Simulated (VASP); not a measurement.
# B9H2N9 in VASP: a series of runs

The runs below take B9H2N9 through single point, with PBE+D3(BJ).

Program: VASP 6.6.1. These are calculated values, not measurements. Logs are shortened: lines on timing, memory, paths and dates and some standing lists are left out, and cuts for length are marked.

**1. The slab as given**

The cell holds a slab with vacuum, 20 atoms: a = 7.530 Å, b = 7.530 Å, c = 12.000 Å, α = 90.00°, β = 90.00°, γ = 120.00°.

The cell was built by a generator and needn't be a form met in nature.

**2. Single point, PBE+D3(BJ)**

Contents of INCAR:

```
SYSTEM = B9H2N9
ALGO = Fast ; EDIFF = 1E-6
ENCUT = 520 ; GGA = PE
ISIF = 2 ; ISMEAR = 0
IVDW = 12 ; LASPH = .TRUE.
LCHARG = .TRUE. ; LELF = .TRUE.
LREAL = Auto ; LVHAR = .TRUE.
LWAVE = .FALSE. ; NBANDS = 53
NELM = 60 ; PREC = Accurate
SIGMA = 0.05
```

Contents of KPOINTS:

```
k-points
0
G
  2 2 1
  0 0 0
```

Contents of POSCAR:

```
B9H2N9
1.0
    7.5300000000      0.0000000000      0.0000000000
   -3.7650000000      6.5211710000      0.0000000000
    0.0000000000      0.0000000000     12.0000000000
B N H
9 9 2
Direct
   -0.0069394117     -0.0028170715      0.0694845553
   -0.0069752025      0.3304906858      0.0697318494
   -0.0069352170      0.6638385663      0.0694877942
    0.3262978900     -0.0028757799      0.0694809450
    0.3263426875      0.3304734198      0.0695770395
    0.3263431305      0.6638160844      0.0695867363
    0.6596983076     -0.0028391071      0.0697413578
    0.6597011816      0.3304896272      0.0697412716
    0.6597276051      0.6638382182      0.0695707744
    0.2152543743      0.1082734819      0.0693333059
    0.2152466021      0.4415969012      0.0696646694
    0.2152592625      0.7749304483      0.0693514220
    0.5485619068      0.1082581767      0.0697915449
    0.5485896004      0.4416170847      0.0696886021
    0.5485910241      0.7749233610      0.0696940977
    0.8819183921      0.1082652839      0.0697300797
    0.8819205728      0.4416130000      0.0697355314
    0.8819654630      0.7749610964      0.0694137531
    1.0212117928      0.8452932365      0.3169090505
    1.1338402382      0.9019909861      0.3302850196
```

Potentials or basis: VASP PAW PBE potentials, release 64 (B, N, H).

Started as:

```bash
cat potpaw_PBE.64/B/POTCAR potpaw_PBE.64/N/POTCAR potpaw_PBE.64/H/POTCAR > POTCAR
mpirun -np 1 vasp_std > vasp.out
```

OUTCAR:

```text
SYSTEM = B9H2N9
   EDIFF = 1E-6
   ENCUT = 520
   GGA = PE
   ISIF = 2
   ISMEAR = 0
   IVDW = 12
   LASPH = .TRUE.
   LREAL = Auto
   NELM = 60
   PREC = Accurate
 IVDW          = 12

 ion  position               nearest neighbor table
   1  0.993  0.997  0.069-  10 1.45  18 1.45  16 1.45
   2  0.993  0.330  0.070-  11 1.45  16 1.45  17 1.45
   3  0.993  0.664  0.069-  12 1.45  18 1.45  17 1.45
   4  0.326  0.997  0.069-  10 1.45  12 1.45  13 1.45
   5  0.326  0.330  0.070-  10 1.45  11 1.45  14 1.45
   6  0.326  0.664  0.070-  12 1.45  11 1.45  15 1.45
[... 10 lines left out ...]
  17  0.882  0.442  0.070-   8 1.45   3 1.45   2 1.45
  18  0.882  0.775  0.069-   1 1.45   3 1.45   9 1.45
  19  0.021  0.845  0.317-  20 0.75
  20  0.134  0.902  0.330-  19 0.75

  LATTYP: Found a hexagonal cell.
 ALAT       =     7.5300000000
 C/A-ratio  =     1.5936254980

  Lattice vectors:

 A1 = (   7.5300000000,   0.0000000000,   0.0000000000)
 A2 = (  -3.7650000000,   6.5211710000,   0.0000000000)
 A3 = (   0.0000000000,   0.0000000000,  12.0000000000)

Analysis of symmetry for initial positions (statically):
=====================================================================
 Subroutine PRICEL returns:
 Original cell was already a primitive cell.

 Routine SETGRP: Setting up the symmetry group for a
 hexagonal supercell.

 Subroutine GETGRP returns: Found  1 space group operations
 (whereof  1 operations were pure point group operations)
 out of a pool of 24 trial point group operations.

The static configuration has the point symmetry C_1 .

Analysis of symmetry for dynamics (positions and initial velocities):
=====================================================================
 Subroutine PRICEL returns:
 Original cell was already a primitive cell.

 Routine SETGRP: Setting up the symmetry group for a
 hexagonal supercell.

 Subroutine GETGRP returns: Found  1 space group operations
 (whereof  1 operations were pure point group operations)
 out of a pool of 24 trial point group operations.

The dynamic configuration has the point symmetry C_1 .

 Subroutine INISYM returns: Found  1 space group operations
 (whereof  1 operations are pure point group operations),
 and found     1 'primitive' translations

----------------------------------------------------------------------------------------

                                     Primitive cell

  volume of cell :     589.2530

  direct lattice vectors                    reciprocal lattice vectors
     7.530000000  0.000000000  0.000000000     0.132802125  0.076673346  0.000000000
    -3.765000000  6.521171000  0.000000000     0.000000000  0.153346692  0.000000000
     0.000000000  0.000000000 12.000000000     0.000000000  0.000000000  0.083333333

  length of vectors
     7.530000000  7.529999748 12.000000000     0.153346687  0.153346692  0.083333333

  position of ions in fractional coordinates (direct lattice)
     0.993060588  0.997182929  0.069484555
     0.993024797  0.330490686  0.069731849
     0.993064783  0.663838566  0.069487794
     0.326297890  0.997124220  0.069480945
     0.326342688  0.330473420  0.069577039
     0.326343130  0.663816084  0.069586736
[... 12 lines left out ...]
     0.021211793  0.845293236  0.316909051
     0.133840238  0.901990986  0.330285020

  ion indices of the primitive-cell ions
   primitive index   ion index
                 1           1
                 2           2
                 3           3
                 4           4
                 5           5
                 6           6
[... 12 lines left out ...]
                19          19
                20          20

----------------------------------------------------------------------------------------

 KPOINTS: k-points

Automatic generation of k-mesh.
 Grid dimensions read from file:
 generate k-points for:    2    2    1

 Generating k-lattice:

  Cartesian coordinates                     Fractional coordinates (reciprocal lattice)
     0.066401062  0.038336673  0.000000000     0.500000000 -0.000000000  0.000000000
     0.000000000  0.076673346  0.000000000     0.000000000  0.500000000  0.000000000
     0.000000000  0.000000000  0.083333333     0.000000000  0.000000000  1.000000000

  Length of vectors
     0.076673343  0.076673346  0.083333333

  Shift w.r.t. Gamma in fractional coordinates (k-lattice)
     0.000000000  0.000000000  0.000000000

 Subroutine IBZKPT returns following result:
 ===========================================

 Found      4 irreducible k-points:

 Following reciprocal coordinates:
            Coordinates               Weight
  0.000000  0.000000  0.000000      1.000000
  0.500000  0.000000  0.000000      1.000000
  0.000000  0.500000  0.000000      1.000000
  0.500000  0.500000  0.000000      1.000000
   k-points           NKPTS =      4   k-points in BZ     NKDIM =      4   number of bands    NBANDS=     53
   number of dos      NEDOS =    301   number of ions     NIONS =     20
[... 29 lines left out ...]
   EMIN   =  10.00;   EMAX   =-10.00  energy-range for DOS
   EFERMI =   0.00;   METHOD = LEGACY
   ISMEAR =     0;   SIGMA  =   0.05  broadening in eV -4-tet -1-fermi 0-gaus
   EFERMI_NEDOS =   21; number of points for ismear=-14 and -15
   IALGO  =     68    algorithm
   IMIX   =      4    mixing-type and parameters
     AMIX     =   0.40;   BMIX     =  1.00
     AMIX_MAG =   1.60;   BMIX_MAG =  1.00
  volume/ion in A,a.u.               =      29.46       198.82
  Fermi-wavevector in a.u.,A,eV,Ry     =   0.819819  1.549234  9.144526  0.672104
  Thomas-Fermi vector in A             =   1.930692
   LORBIT       =      0    0 simple, 1 ext, 2 COOP (PROOUT), +10 PAW based schemes
   GGA     = PE    functional components
   LHFCALC =     F    Hartree Fock is set to
   AEXX    =    0.0000 exact exchange contribution
   IVDW    =    12    specifies the selected vdW correction
   LEPSILON=     F    determine dielectric tensor
   LRPA    =     F    only Hartree local field effects (RPA)
 non-spin polarized calculation
 RMM-DIIS sequential band-by-band and
 Gauss-broadening in eV      SIGMA  =   0.05
  energy-cutoff  :      520.00
  volume of cell :      589.25
 maximum number of plane-waves:     15874
   NGX = 29   NGY = 29   NGZ = 45

 number of electron      74.0000010 magnetization

 Free energy of the ion-electron system (eV)
  ---------------------------------------------------
  ext. energy  EPLUGINS =         0.00000000
  ---------------------------------------------------
  free energy    TOTEN  =      -165.18249031 eV

  energy without entropy =     -165.18249031  energy(sigma->0) =     -165.18249031

 E-fermi :  -3.2819     XC(G=0):  -3.7608

 val. band max:       -3.5237771122   @ k =   0.0000   0.0000   0.0000
 cond. band min:       1.1375914242   @ k =   0.0000   0.0000   0.0000
 fundamental gap:      4.6613685364
 Fermi energy:        -3.2819066300

 k-point     1 :       0.0000    0.0000    0.0000
  band No.  band energies     occupation
      1     -21.1531      2.00000
      2     -19.2241      2.00000
      3     -19.2224      2.00000
      4     -19.2222      2.00000
      5     -19.2206      2.00000
      6     -19.2197      2.00000
[... 41 lines left out ...]
     48       3.5517      0.00000
     49       3.6346      0.00000

 k-point     2 :       0.5000    0.0000    0.0000
  band No.  band energies     occupation
      1     -20.6302      2.00000
      2     -20.6274      2.00000
      3     -19.6501      2.00000
      4     -19.6491      2.00000
      5     -18.1810      2.00000
      6     -18.1797      2.00000
[... 41 lines left out ...]
     48       3.4590      0.00000
     49       3.8837      0.00000

 k-point     3 :       0.0000    0.5000    0.0000
  band No.  band energies     occupation
      1     -20.6294      2.00000
      2     -20.6282      2.00000
      3     -19.6500      2.00000
      4     -19.6491      2.00000
      5     -18.1808      2.00000
      6     -18.1795      2.00000
[... 41 lines left out ...]
     48       3.4594      0.00000
     49       3.8939      0.00000

 k-point     4 :       0.5000    0.5000    0.0000
  band No.  band energies     occupation
      1     -20.6294      2.00000
      2     -20.6282      2.00000
      3     -19.6500      2.00000
      4     -19.6491      2.00000
      5     -18.1808      2.00000
      6     -18.1795      2.00000
[... 41 lines left out ...]
     48       3.4592      0.00000
     49       3.8974      0.00000
 [bands above 49 left out]

------------------------ aborting loop because EDIFF is reached ----------------------------------------

 Edisp (eV)   -1.45252

 E8    (eV) :    -0.4578

  FORCE on cell =-STRESS in cart. coord.  units (eV):
  Direction    XX          YY          ZZ          XY          YZ          ZX
  --------------------------------------------------------------------------------------
  -------------------------------------------------------------------------------------
  Total      -0.51545    -0.49160    -0.24454    -0.01972    -0.00280    -0.00611
  in kB      -1.40149    -1.33665    -0.66489    -0.05362    -0.00763    -0.01660
  external pressure =       -1.13 kB  Pullay stress =        0.00 kB

 VOLUME and BASIS-vectors are now :
 -----------------------------------------------------------------------------
  energy-cutoff  :      520.00
  volume of cell :      589.25
      direct lattice vectors                 reciprocal lattice vectors
     7.530000000  0.000000000  0.000000000     0.132802125  0.076673346  0.000000000
    -3.765000000  6.521171000  0.000000000     0.000000000  0.153346692  0.000000000
     0.000000000  0.000000000 12.000000000     0.000000000  0.000000000  0.083333333

 POSITION                                       TOTAL-FORCE (eV/Angst)
 -----------------------------------------------------------------------------------
      3.72335      6.50280      0.83381         0.008345      0.006251     -0.001812
      6.23318      2.15519      0.83678         0.003410      0.003439      0.000522
      4.97843      4.32900      0.83385         0.009021      0.001795     -0.001548
     -1.29715      6.50242      0.83377        -0.000592      0.000962      0.000784
      1.21313      2.15507      0.83492        -0.000709     -0.003515      0.001840
     -0.04190      4.32886      0.83504        -0.001651     -0.000017      0.000891
[... 12 lines left out ...]
     -3.02280      5.51230      3.80291         0.035469      0.020497      0.006156
     -2.38818      5.88204      3.96342        -0.035331     -0.020696     -0.006952
 -----------------------------------------------------------------------------------
    total drift:                               -0.001386      0.002038      0.000516

  FREE ENERGIE OF THE ION-ELECTRON SYSTEM (eV)
  ---------------------------------------------------
  free  energy   TOTEN  =      -166.6350134250 eV

  energy  without entropy=     -166.6350134250  energy(sigma->0) =     -166.63501343
```

Run time: 2.7 min. Hardware: 1 thread of Intel Xeon 6975P-C (Granite Rapids), shared host; peak memory 0.61 GiB.

Results:

* Free energy: -166.6350 eV
* Largest force: 0.042 eV/Å
* Band gap on the k mesh: 4.66 eV, direct
* Dispersion energy per atom: -0.073 eV

Forces in eV/Å, atoms in the order of the input:
```
B    0.008  0.006 -0.002
B    0.003  0.003  0.001
B    0.009  0.002 -0.002
B   -0.001  0.001  0.001
B   -0.001 -0.004  0.002
B   -0.002  0.000  0.001
B   -0.001  0.001  0.001
B   -0.003  0.001 -0.001
B   -0.003 -0.002  0.001
N   -0.003 -0.002  0.000
N    0.000 -0.001 -0.001
N   -0.003 -0.001 -0.001
N    0.000  0.000 -0.001
N    0.004 -0.001 -0.001
N    0.001  0.004 -0.001
N    0.000 -0.002  0.001
N   -0.001  0.001  0.000
N   -0.008 -0.005  0.004
H    0.035  0.020  0.006
H   -0.035 -0.021 -0.007
```

Caveat: the k mesh is coarse (spacing up to 0.48 Å⁻¹), so the values aren't converged. As with any semilocal functional, this PBE gap is likely too small.

**3. Single point, PBE+D3(BJ)**

Contents of INCAR:

```
SYSTEM = B9H2N9
PREC = Accurate
ENCUT = 520
EDIFF = 1E-7
ISMEAR = 0
SIGMA = 0.05
LREAL = Auto
LASPH = .TRUE.
NELM = 100
ALGO = Fast
ISIF = 2
LWAVE = .FALSE.
LCHARG = .TRUE.
GGA = PE
IVDW = 12
LELF = .TRUE.
LVHAR = .TRUE.
NBANDS = 53
```

Contents of KPOINTS:

```
regular mesh
0
G
  2 2 1
  0 0 0
```

Contents of POSCAR:

```
B9H2N9
1.0
    7.5300000000      0.0000000000      0.0000000000
   -3.7650000000      6.5211710000      0.0000000000
    0.0000000000      0.0000000000     12.0000000000
B N H
9 9 2
Direct
   -0.0069393761     -0.0028171321      0.0694845833
   -0.0069752626      0.3304906435      0.0697318333
   -0.0069351509      0.6638385959      0.0694877500
    0.3262978685     -0.0028757105      0.0694809167
    0.3263427104      0.3304734686      0.0695770000
    0.3263430867      0.6638160539      0.0695867500
    0.6596983980     -0.0028390607      0.0697413333
    0.6597010931      0.3304895700      0.0697412500
    0.6597276439      0.6638382892      0.0695707500
    0.2152544120      0.1082734987      0.0693333333
    0.2152466650      0.4415969156      0.0696646667
    0.2152592506      0.7749304534      0.0693514167
    0.5485618842      0.1082581641      0.0697915000
    0.5485895113      0.4416170041      0.0696885833
    0.5485910490      0.7749233995      0.0696940833
    0.8819183992      0.1082652180      0.0697300833
    0.8819205855      0.4416130170      0.0697355000
    0.8819654219      0.7749611228      0.0694137500
    1.0212118440      0.8452932763      0.3169090833
    1.1338402120      0.9019909154      0.3302850000
```

Potentials or basis: VASP PAW PBE potentials, release 64 (B, N, H).

Started as:

```bash
cat potpaw_PBE.64/B/POTCAR potpaw_PBE.64/N/POTCAR potpaw_PBE.64/H/POTCAR > POTCAR
mpirun -np 1 vasp_std > vasp.out
```

Run time: 3.1 min. Hardware: 1 thread of Intel Xeon 6975P-C (Granite Rapids), shared host; peak memory 0.59 GiB.

Results (log left out):

```yaml
Free_energy: -166.6350 eV
Largest_force: 0.042 eV/Å
Band_gap_on_the_k_mesh: 4.66 eV, direct
Dispersion_energy_per_atom: -0.073 eV
```

Forces on the atoms (eV/Å):
```
B    0.008  0.006 -0.002
B    0.003  0.003  0.001
B    0.009  0.002 -0.002
B   -0.001  0.001  0.001
B   -0.001 -0.004  0.002
B   -0.002  0.000  0.001
B   -0.001  0.001  0.001
B   -0.003  0.001 -0.001
B   -0.003 -0.002  0.001
N   -0.003 -0.002  0.000
N   -0.001 -0.001 -0.001
N   -0.003 -0.001 -0.001
N    0.000  0.000 -0.001
N    0.004 -0.001 -0.001
N    0.001  0.004 -0.001
N    0.000 -0.002  0.001
N   -0.001  0.001  0.000
N   -0.008 -0.005  0.004
H    0.035  0.021  0.006
H   -0.035 -0.021 -0.007
```

Levels at points of the mesh, in eV from the valence-band top:
```csv
k point,band 34,band 35,band 36,band 37,band 38,band 39,band 40,band 41
"(0.00, 0.00, 0.00)",-1.35,-1.35,0.00,0.00,4.66,4.66,4.75,5.93
"(0.50, 0.00, 0.00)",-1.06,-1.06,-1.06,-0.90,4.78,5.16,5.45,5.45
"(0.00, 0.50, 0.00)",-1.06,-1.06,-1.06,-0.90,4.78,5.30,5.45,5.45
"(0.50, 0.50, 0.00)",-1.06,-1.06,-1.06,-0.90,4.78,5.31,5.45,5.45
```

Caveat: the k mesh is coarse (spacing up to 0.48 Å⁻¹), so the values aren't converged.

**4. Single point, PBE+D3(BJ)**

Contents of INCAR:

```
SYSTEM = B9H2N9
ALGO = Fast ; EDIFF = 1E-6
ENCUT = 520 ; GGA = PE
ISIF = 2 ; ISMEAR = 0
IVDW = 12 ; LASPH = .True.
LCHARG = .True. ; LELF = .True.
LREAL = Auto ; LVHAR = .True.
LWAVE = .False. ; NBANDS = 53
NELM = 100 ; PREC = Accurate
SIGMA = 0.05
```

Contents of KPOINTS:

```
k-points
0
Gamma
  2 2 1
  0 0 0
```

Contents of POSCAR:

```
B9H2N9
1.0
    7.5300000000      0.0000000000      0.0000000000
   -3.7650000000      6.5211710000      0.0000000000
    0.0000000000      0.0000000000     12.0000000000
B N H
9 9 2
Direct
    0.0074783702      0.0221070725      0.0723061667
    0.0074287905      0.3550161466      0.0791829167
    0.0083284598      0.6877732542      0.0729164167
    0.3407117048      0.0217928651      0.0793756667
    0.3407701725      0.3553167062      0.0820782500
    0.3408571650      0.6886280087      0.0808724167
    0.6740397767      0.0219988097      0.0766212500
    0.6743646585      0.3552403395      0.0768810000
    0.6737544852      0.6886603648      0.0713259167
    0.2293289837      0.1327732397      0.0802400833
    0.2296722475      0.4663436981      0.0834655833
    0.2301586995      0.7997678638      0.0787785000
    0.5629345378      0.1330682787      0.0785090000
    0.5633748866      0.4667399459      0.0786314167
    0.5630549802      0.7997381145      0.0768340000
    0.8963053843      0.1328105029      0.0764080000
    0.8963199213      0.4654406394      0.0743261667
    0.8962145829      0.8000142919      0.0612474167
    0.9706155165      0.6933917237      0.2572456667
    0.9387247333      0.7231488026      0.2019205000
```

Started as:

```bash
cat potpaw_PBE.64/B/POTCAR potpaw_PBE.64/N/POTCAR potpaw_PBE.64/H/POTCAR > POTCAR
mpirun -np 1 vasp_std > vasp.out
```

It took 2.6 min on 1 thread of Intel Xeon 6975P-C (Granite Rapids), shared host; peak memory 0.59 GiB.

The run converged. Its results:

```
Free energy                : -165.8803 eV
Largest force              : 1.914 eV/Å
Band gap on the k mesh     : 4.46 eV, direct
Dispersion energy per atom : -0.075 eV
```

Forces in eV/Å, atoms in the order of the input:
```
B   -0.008 -0.029 -0.093
B    0.015 -0.013 -0.091
B   -0.024  0.021 -0.704
B    0.012  0.005 -0.075
B    0.018 -0.005 -0.038
B    0.023 -0.013 -0.095
B    0.012 -0.007  0.001
B   -0.001 -0.003 -0.061
B    0.038  0.019 -0.093
N    0.009 -0.003 -0.062
N    0.019 -0.007 -0.077
N    0.006 -0.010 -0.236
N    0.003 -0.008  0.035
N    0.011 -0.002 -0.050
N    0.010 -0.007 -0.017
N    0.002 -0.009 -0.014
N    0.010  0.009 -0.206
N   -0.023  0.023 -0.149
H   -0.217  0.097  0.114
H    0.084 -0.060  1.912
```

Levels at points of the mesh, in eV from the valence-band top:
| k point | band 33 | band 34 | band 35 | band 36 | band 37 | band 38 | band 39 | band 40 | band 41 | band 42 |
| --- | --- | --- | --- | --- | --- | --- | --- | --- | --- | --- |
| (0.00, 0.00, 0.00) | -1.59 | -1.36 | -1.35 | -0.07 | 0.00 | 4.46 | 4.66 | 4.94 | 5.76 | 6.63 |
| (0.50, 0.00, 0.00) | -1.14 | -1.07 | -1.06 | -0.95 | -0.75 | 4.71 | 5.13 | 5.40 | 5.43 | 5.46 |
| (0.00, 0.50, 0.00) | -1.14 | -1.07 | -1.06 | -0.95 | -0.76 | 4.70 | 5.15 | 5.39 | 5.42 | 5.46 |
| (0.50, 0.50, 0.00) | -1.15 | -1.07 | -1.06 | -0.94 | -0.79 | 4.64 | 5.21 | 5.40 | 5.41 | 5.45 |

Caveat: the k mesh is coarse (spacing up to 0.48 Å⁻¹), so the values aren't converged.
